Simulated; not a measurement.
Method: DFT PBE, scalar-relativistic, plane waves, PAW. Settings: cutoff 420 eV, Γ-centred meshes spaced at most about 0.3 Å⁻¹, and about 0.25 Å⁻¹ or finer for metals (2π included), Gaussian smearing. No spin polarisation.

Each guess is relaxed in cell and atoms at zero pressure, on a coarse mesh first where it starts far from rest and then on a converged one. The steps can't lower the symmetry of the start, but it can rise. Energies are static (0 K, no zero-point motion).

Two unrelaxed guesses for Hf₄N:

A.

```yaml
crystal:
  lattice:
    - [0.00000, 3.56043, 3.56043]
    - [3.56043, 0.00000, 3.56043]
    - [3.56043, 3.56043, 0.00000]
  atoms:
    - { symbol: Hf, position: [0.11007, 0.11007, 0.11007] }
    - { symbol: Hf, position: [0.11007, 0.11007, 0.66980] }
    - { symbol: Hf, position: [0.11007, 0.66980, 0.11007] }
    - { symbol: Hf, position: [0.66980, 0.11007, 0.11007] }
    - { symbol: N, position: [0.25000, 0.25000, 0.25000] }
```

B.

```yaml
crystal:
  lattice:
    - [-3.05739, 3.05739, 3.05739]
    - [3.05739, -3.05739, 3.05739]
    - [3.05739, 3.05739, -3.05739]
  atoms:
    - { symbol: Hf, position: [0.34400, 0.34400, 0.34400] }
    - { symbol: Hf, position: [0.65600, 0.00000, 0.00000] }
    - { symbol: Hf, position: [0.00000, 0.00000, 0.65600] }
    - { symbol: Hf, position: [0.00000, 0.65600, 0.00000] }
    - { symbol: N, position: [0.00000, 0.00000, 0.00000] }
```

Task: Where do they end, and which end is lower?

Result: B ends lower, by 1.04 eV/atom. A: F-43m at 18.1 Å³/atom → F-43m at 37.9 Å³/atom; B: I-43m at 22.9 Å³/atom → Im-3m at 18.8 Å³/atom. Counting Hf atoms around N (those within 1.25 times the shortest such distance or 1.15 times the sum of covalent radii), the end of A has N 4 and the end of B has N 8. End of A. Conventional cell: a = 9.114 Å. Around Hf lie 1 N at 2.09 Å, 3 Hf at 3.03 Å and 3 Hf at 3.41 Å; N is surrounded by 4 Hf at 2.09 Å. End of B. Conventional cell: a = 5.727 Å. Hf has 2 N at 2.48 Å and 6 Hf at 2.86 Å; around N lie 8 Hf at 2.48 Å.

Ends held by symmetry can be saddle points. Neither end is the lowest form computed: that has space group I4/mmm (No. 139) and lies 0.98 eV/atom below the better end. Even the lowest of the cells shown lies +0.28 eV/atom against the elements. These runs have no spin–orbit coupling, which can matter for Hf. A magnetic state wasn't ruled out in cells without spin, among them Im-3m, F-43m. Some structure types and database cells were kept out of the candidates from the start, so a known form may be missing.
